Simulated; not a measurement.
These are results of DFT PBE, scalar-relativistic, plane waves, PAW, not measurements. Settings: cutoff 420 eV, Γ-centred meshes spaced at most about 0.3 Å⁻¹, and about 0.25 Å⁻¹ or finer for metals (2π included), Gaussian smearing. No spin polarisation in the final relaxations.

These are static total energies at zero pressure.

Two forms of Cu₂Sn were relaxed alike.

A.

Space group P-3m1 (No. 164). a = 3.090 Å, b = 3.090 Å, c = 12.825 Å, α = 90.00°, β = 90.00°, γ = 120.00°
```json
{"atom": "Cu", "site": "2d", "symmetry": "3m.", "x": "0.3333", "y": "0.6667", "z": "0.7035"}
{"atom": "Cu", "site": "2d", "symmetry": "3m.", "x": "0.3333", "y": "0.6667", "z": "0.4324"}
{"atom": "Sn", "site": "2d", "symmetry": "3m.", "x": "0.3333", "y": "0.6667", "z": "0.1255"}
```

B.

Space group P-3m1 (No. 164). a = 4.108 Å, b = 4.108 Å, c = 7.300 Å, α = 90.00°, β = 90.00°, γ = 120.00°
```csv
atom,site,symmetry,x,y,z
Cu,2d,3m.,0.6667,0.3333,0.0555
Cu,2c,3m.,0.0000,0.0000,0.8348
Sn,2d,3m.,0.3333,0.6667,0.3338
```

Task: Which would you expect to be lower, and how large is the difference?

Result: B is lower, by 191 meV/atom. A has Cu and Sn ordered on hcp sites, space group P-3m1 (No. 164), 17.7 Å³/atom and no gap on its mesh; B has space group P-3m1 (No. 164), 17.8 Å³/atom and no gap. Counting all near atoms (those within 1.25 times the shortest distance at each site; a plus sign parts nearer from farther groups; a slash parts the counts of unlike sites), A has Cu 3+9/6+6, Sn 9 and B has Cu 10/6+7, Sn 7. Even the lower one lies +0.10 eV/atom against the reference forms of the elements (uncorrected), so neither is stable at this level. In A, around Cu on its first site lie 3 Cu at 2.49 Å and 3 Sn at 2.83 Å; Cu on its second site has 6 Cu at 2.49 Å; Sn is surrounded by 3 Cu at 2.83 Å and 6 Sn at 3.09 Å. In B, around Cu on its first site lie 6 Cu at 2.50–2.51 Å, 1 Sn at 2.84 Å, 3 Cu at 2.87 Å and 3 Sn at 3.12 Å; around Cu on its second site lie 4 Cu at 2.41–2.50 Å, 3 Sn at 2.67 Å and 3 Cu at 2.87 Å; around Sn lie 3 Cu at 2.67 Å, 1 Cu at 2.84 Å, 3 Cu at 3.12 Å and 3 Sn at 3.39 Å. Both come from invented guesses.

Cells relaxed within their symmetry can be saddle points.

Run times: of two of the runs behind this (PBE cell relaxation; inputs of 6 atoms), the shorter took 95 s of wall time and the longer 2 min, on one thread of Intel Xeon 6975P-C (Granite Rapids). Launch command: `dft run input.yaml --threads 1 --pin off --max-ram 2560MiB --backend cpu --events-out ev --progress --plain --runs-dir out`. The hosts were shared, and the program was a development build.
